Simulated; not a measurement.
Notes on NaN$_{3}$

```xyz
4
Lattice="3.5710 0.0477 0.0019 0.0477 3.6237 -0.0209 0.0019 -0.0209 3.6521" Properties=species:S:1:pos:R:3 pbc="T T T"
Na    0.0662    3.3061    3.4942
N     0.1549    2.0839    1.9754
N     1.8746    3.5998    1.8719
N     1.9970    1.6417    3.5483
```

Method: PBE, no spin polarisation; PAW, plane waves to 420 eV, 5×5×5 (shifted by 0.5, 0.5, 0 steps) mesh, fermi-dirac occupations (width 0.1 eV), atoms fixed.

Task: Give the Bader charges.

Result: Bader charges in e: Na +0.84, N -0.28. In the mean Na gives up most and N takes most.

Task: Where is the largest force?

Result: The largest is on Na1: 3.43 eV/Å, components (0.25, 2.24, 2.59). It makes 173° with the line to a nearest neighbour, N2 at 1.95 Å, pointing away from it.

Task: Metal or insulator?

Result: It is a metal, with about 3 states/eV a cell as the mean within 0.25 eV of the Fermi level, mostly N p (97 %).

Task: What do density and ELF say about some of the short contacts?

Result: Na–N at 1.95 Å: least valence density 0.38 e/Å³ and ELF 0.08 there. N–N at 2.29 Å: least valence density 0.31 e/Å³ and ELF 0.33 there. Both are smooth PAW fields, read partly inside the augmentation spheres.

Origin: a cell with some sites substituted, so it need not be a known compound. Caveats: many states at the Fermi level without spin polarisation, so a magnetic state may lie lower; the k mesh is coarse if the cell is a metal; atoms or cell far from equilibrium.

Run time: the run behind this (4 atoms in its input) took 21 s (wall time) on 2 threads (processor not recorded). The program was a development build.
